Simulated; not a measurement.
All numbers below come from DFT PBE, scalar-relativistic, plane waves, PAW. Plane waves to 420 eV, a 12×12×2 mesh through Γ for the 12-atom cell and 0.01 eV Gaussian smearing; no spin polarisation.

Energies over the elements count from the elements' standard structures at the same level, with no fitted energy shifts. The references include grey tin.

Problem. Give a relaxed trial structure of a trigonal narrow-gap semiconductor made of Ge, Sn and Te, with a gap near 0.2 eV, a formation energy near −0.11 eV/atom and about 28 Å³ per atom, in a cell of 12 atoms. Its symmetry should be P-3m1 (No. 164).

Solution. SnGe5Te6, space group P-3m1 (No. 164). Around Sn lie 6 Te at 3.17 Å; Ge on a site of symmetry 3m has 6 Te at 3.02 Å; Ge on a second site of symmetry 3m is surrounded by 6 Te at 3.01 Å; Te on its first site is surrounded by 6 Ge at 3.01–3.02 Å; 3 more sites not described.

```
Sn Ge Te
1.0
     4.29254    0.00000    0.00000
    -2.14627    3.71745    0.00000
     0.00000    0.00000   21.10204
Sn Ge Te
1 5 6
Direct
  0.00000 0.00000 0.50000
  0.33333 0.66667 0.83709
  0.66667 0.33333 0.67437
  0.33333 0.66667 0.32563
  0.66667 0.33333 0.16291
  0.00000 0.00000 0.00000
  0.00000 0.00000 0.75563
  0.33333 0.66667 0.59352
  0.66667 0.33333 0.40648
  0.00000 0.00000 0.24437
  0.33333 0.66667 0.08151
  0.66667 0.33333 0.91849
```

* Volume per atom: 28.06 Å³
* Density: 6.15 g/cm³
* Energy over the elements: −0.106 eV/atom
* Gap on the 12×12×2 mesh of the 12-atom cell: 0.24 eV

It was reached by relaxing an invented guess, and it needn't be the stable form of this composition. The answer needn't be unique; the calculation gave this one.

Spin–orbit coupling, which can matter for Te, is left out. Kohn–Sham gaps at this level usually fall short of measured ones. The missing spin–orbit coupling can work the other way here. The reference form of Te is held partly by dispersion forces, which this level lacks. Small gaps are read on the mesh alone, and bands can cross between its points. A structure relaxed within its symmetry needn't be a true minimum.

Wall time of the runs with 12 atoms in the input, where recorded: PBE single point, 31 s; PBE cell relaxation (2 runs), 3 to 13 min each. They ran on one thread of Intel Xeon at 2.5 GHz (Skylake/Cascade Lake). Launch command: `dft run input.yaml --threads 1 --pin off --max-ram 2560MiB --backend cpu --events-out ev --progress --plain --runs-dir out`. The times give a sense of scale, and aren't a controlled comparison. The hosts were shared with other jobs. The program was a development build.
